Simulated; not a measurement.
This is a zone-centre phonon calculation by perturbation theory with a PAW code on SrGeO3 on the sites of the cubic perovskite structure (relaxed group Pm-3m); the level of theory is PBEsol. The geometry is the PBEsol minimum.

The input:
```yaml
crystal:
  lattice:
    - [3.8033492925, 0.0, 0.0]
    - [0.0, 3.8033492925, 0.0]
    - [0.0, 0.0, 3.8033492925]
  atoms:
    - { symbol: Sr, position: [0.0, 0.0, 0.0] }
    - { symbol: Ge, position: [0.5, 0.5, 0.5] }
    - { symbol: O, position: [0.5, 0.0, 0.5] }
    - { symbol: O, position: [0.5, 0.5, 0.0] }
    - { symbol: O, position: [0.0, 0.5, 0.5] }
kpoints:
  mp_grid: { grid: [6, 6, 6] }
hamiltonian:
  xc: pbesol
scf:
  occupations: { method: fixed }
phonons:
  method: dfpt
  dielectric: true
  qpoints: [[0, 0, 0]]
  rigid_motions: translations
```

Q: It ran on 1 × NVIDIA H100 80GB HBM3 with 2 threads of AMD EPYC 7R13 Processor (Zen 3) (shared host), load about 1.3 per core. About how long did it take, and what peak of host memory did it reach?

A: About 40 s, with a peak of 1.5 GiB.

Q: Predict the output.

A: The output, standing remarks left out:
```
Pseudopotential: Sr, paw, valence charge 10, recommended cutoff 420 eV (normal)
Pseudopotential: Ge, paw, valence charge 14, recommended cutoff 420 eV (normal)
Pseudopotential: O, paw, valence charge 6, recommended cutoff 420 eV (normal)
Functional definition: PBEsol
Crystal: 5 atoms, lattice volume = 55.017 Å³
Basis set: ecut = 420 eV, 1045 PW (Γ)
Bands: 26, of which v1, the nominal top of the filled ones, is band 21 counted from 1 (20 counted from 0)
Symmetry: 48 space group operations
k-points: 80 of 216 (irreducible under 2 space group operations, time reversal used)
preconditioner: auto → Resta (q_TF=auto, 2.608 Å⁻¹)  ε∞=3.5  [insulator: Δε(μ)=0.085 eV  ℏωp=32.4 eV]
SCF 1 converged in 8 iterations: F = -9432.157798 eV  dr2 = 4.14e-11
SCF 1 converged in 4 iterations: F = -9432.155955 eV  dr2 = 1.75e-8
WARN: field response: ε∞ stands inside a basis, on 10×10×10 points; the force constants stand on the 6×6×6 k-mesh, whose period is 9.67 times the interband length at k = (0.0000, 0.0000, 0.0000), direct gap 1.007 eV, under 14 […]
SCF converged after 8 iterations
Free energy (F): -9432.157798 eV
Fermi energy:    10.701992 eV
--- Per-component energies (eV) ---
  E_band       = -102.255893
  E_kinetic    = 889.562821
  E_local      = -3659.413090
  E_nonlocal   = 776.086649
  E_hartree    = 1438.859305
  E_xc         = -467.689659
  E_vxc        = -510.651709
  E_paw        = -5089.058933
  E_vpaw       = -475.567155
  E_ewald      = -3321.671048
  E_core_change = 1.158147
--- Phonons (Γ-DFPT): 4 representative perturbations + reference ---
  Γ frequencies (cm⁻¹): 0.00 0.00 0.00 168.74 168.74 168.74 252.14 252.14 252.14 260.06 260.06 260.06 599.98 599.98 599.98
  ε∞ (high-frequency dielectric tensor):
        4.985564     0.000000     0.000000
        0.000000     4.985564     0.000000
        0.000000     0.000000     4.985564
  ε⁰ (static dielectric tensor: ions relaxed, cell fixed):
       23.309016     0.000000     0.000000
        0.000000    23.309016     0.000000
        0.000000     0.000000    23.309016
  ε⁰ − ε∞ (ionic part):
       18.323452     0.000000     0.000000
        0.000000    18.323452     0.000000
        0.000000     0.000000    18.323452
  Born effective charges Z* (e; rows j = field, columns β = displacement):
    site 0:
         2.59005    0.00000    0.00000
         0.00000    2.59005    0.00000
         0.00000    0.00000    2.59005
    site 1:
         4.55861    0.00000    0.00000
         0.00000    4.55861    0.00000
         0.00000    0.00000    4.55861
    site 2:
        -1.68939    0.00000    0.00000
         0.00000   -3.76988    0.00000
         0.00000    0.00000   -1.68939
    site 3:
        -1.68939    0.00000    0.00000
         0.00000   -1.68939    0.00000
         0.00000    0.00000   -3.76988
    site 4:
        -3.76988    0.00000    0.00000
         0.00000   -1.68939    0.00000
         0.00000    0.00000   -1.68939
  ε∞ is read to err by 1.5e-2, Z* by 2.1e-2 e
  optical modes at Γ without the LO–TO term, one row a degenerate level:
      ω (cm⁻¹)  modes    IR ((D/Å)²/amu)
        168.74      3            10.4844
        252.14      3            59.4328
        260.06      3             0.0000
        599.98      3            41.3601
  optical modes at Γ + LO–TO along q̂ = [1.0000, 0.0000, 0.0000]:
      ω (cm⁻¹)  modes    IR ((D/Å)²/amu)
        168.74      2             6.9896
        181.02      1             0.0786
        252.14      2            39.6218
        260.06      3             0.0000
        417.51      1             7.5874
        599.98      2            27.5734
        730.32      1            29.4265
  optical modes at Γ + LO–TO along q̂ = [0.0000, 1.0000, 0.0000]: as above
  optical modes at Γ + LO–TO along q̂ = [0.0000, 0.0000, 1.0000]: as above
```
Iteration counts and the last digits belong to this one run.

The zone-centre optical frequencies run from 169 to 600 cm⁻¹, none imaginary (the rest of the zone wasn't tested). With the long-range field the highest mode reaches 730 cm⁻¹. By the program's warning the force constants, and with them frequencies and ε⁰, aren't converged on this mesh. ε∞: 4.99 in all directions. With the ions relaxed, ε⁰ is 23.3 in all directions. Born charges, averaged over directions: Sr +2.59, Ge +4.56, O -2.38 e. The program notes that the ground state's band table doesn't vouch for all the bands that the response reads.

Spin-unpolarised throughout; all numbers are computed.

The runs are scalar-relativistic, without spin-orbit coupling.
